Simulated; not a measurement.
Wurtzite AlAs, relaxed with r2SCAN, was run under altered settings. All numbers are computed, without spin polarisation but where a row says otherwise.

```
Al As
1.0
     4.00698    0.00000    0.00000
    -2.00349    3.47015    0.00000
     0.00000    0.00000    6.58414
Al As
2 2
Direct
  0.33333 0.66667 0.00026
  0.66667 0.33333 0.50026
  0.33333 0.66667 0.37474
  0.66667 0.33333 0.87474
```

The base run's other keys:
```yaml
kpoints:
  mp_grid: { grid: [6, 6, 4] }
hamiltonian:
  xc: pbesol
scf:
  occupations: { method: fixed }
  n_extra_bands: 5
```

It takes 6 iterations with 1787 plane waves at 420 eV and 21 k points, and leaves a mean stress of -0.15 GPa. The gap over this mesh is 1.661 eV. It ran on 4 threads of Arm Neoverse N1, with other jobs on the host.

Outcomes, with energy and stress as changes against the base:

| setting | outcome | ΔF (meV/atom) | Δ mean stress (GPa) | gap on the mesh (eV) | iterations | wall time |
| --- | --- | --- | --- | --- | --- | --- |
| scf.eigensolver.kind: dense | cut off | – | – | – | 1 | 66 s |
| kpoints.mp_grid.grid: [2, 2, 2] | converged | +501 | +2.49 | 1.542 | 7 | 0.64 s |
| scf.occupations: fermi_dirac 0.05 | converged | 0.0 | 0.00 | 1.661 | 6 | 1.9 s |
| basis.xc_grid: 1 | converged | 0.0 | 0.00 | 1.661 | 6 | 1.9 s |
| kpoints.mp_grid.grid: [8, 8, 1] | converged | -71 | -0.24 | 1.671 | 6 | 1.1 s |
| scf.convergence.dr2_threshold: 0.0001 | converged, warned | 0.0 | 0.0 | 1.661 | 6 | 2.1 s |
| basis.ecutwfc: 750 | converged | -0.6 | 0.00 | 1.661 | 6 | 3.3 s |
| kpoints.mp_grid.grid: [3, 3, 3] | converged | +113 | +0.66 | 1.664 | 6 | 0.92 s |
| basis.ecutrho_ratio: 12 | converged | 0.0 | 0.00 | 1.661 | 6 | 2.2 s |
| basis.ecutwfc: 900 | converged | -0.6 | 0.00 | 1.661 | 6 | 4.4 s |
| basis.ecutwfc: 350 | converged, warned | +6.2 | +0.05 | 1.660 | 6 | 1.7 s |
| scf.occupations: methfessel_paxton 0.001 | converged | 0.0 | 0.00 | 1.661 | 6 | 1.9 s |
| basis.ecutrho_ratio: 8 | converged | 0.0 | 0.00 | 1.661 | 6 | 2 s |
| kpoints.mp_grid.grid: [2, 4, 6] | converged, warned | +180 | +0.98 | 1.602 | 7 | 1.8 s |

A dash marks a value that wasn't obtained or can't be compared. «Cut off» means the job's short time limit, which needn't be the setting's fault. Stress is positive in compression. The base took 1.9 s.

- scf.eigensolver.kind: dense. The run had no result when its short time limit came, after 1 iteration (the base needs 6).
- kpoints.mp_grid.grid: [2, 2, 2]. The free energy moves by +501 meV an atom, the mean stress by +2.49 GPa (single components by up to 5.3) and the gap on the mesh by -0.120 eV (to 1.542). The mesh is too coarse.
- kpoints.mp_grid.grid: [8, 8, 1]. The free energy moves by -71 meV an atom, the mean stress by -0.24 GPa (single components by up to 4.9) and the gap on the mesh by +0.010 eV (to 1.671). The mesh is too coarse.
- scf.convergence.dr2_threshold: 0.0001. It converges in 6 iterations, as the base does. Even so loose a threshold leaves the results unchanged here, which can't be counted on. Warned: force scf threshold loose, stress scf threshold loose.
- kpoints.mp_grid.grid: [3, 3, 3]. The free energy moves by +113 meV an atom, the mean stress by +0.66 GPa and the gap on the mesh by +0.003 eV (to 1.664). The mesh is too coarse.
- basis.ecutwfc: 350. 1353 plane waves in place of 1787. The free energy moves by +6.2 meV an atom, the mean stress by +0.05 GPa and the gap on the mesh by -0.001 eV (to 1.660). The basis is too small: these are errors of the cutoff. Warned: cutoff below recommended.
- kpoints.mp_grid.grid: [2, 4, 6]. The free energy moves by +180 meV an atom, the mean stress by +0.98 GPa (single components by up to 5.0) and the gap on the mesh by -0.059 eV (to 1.602). The mesh breaks the crystal's symmetry, so the stress, and any force that symmetry no longer fixes, lose it too. The mesh is too coarse. Warned: symmetry narrowed by mesh.

Within 1 meV an atom, 0.1 GPa and 0.005 eV of the base stay: scf.occupations: fermi_dirac 0.05; basis.xc_grid: 1; scf.convergence.dr2_threshold: 0.0001; basis.ecutwfc: 750; basis.ecutrho_ratio: 12; basis.ecutwfc: 900; scf.occupations: methfessel_paxton 0.001; basis.ecutrho_ratio: 8.

The runs are scalar-relativistic, without spin-orbit coupling.
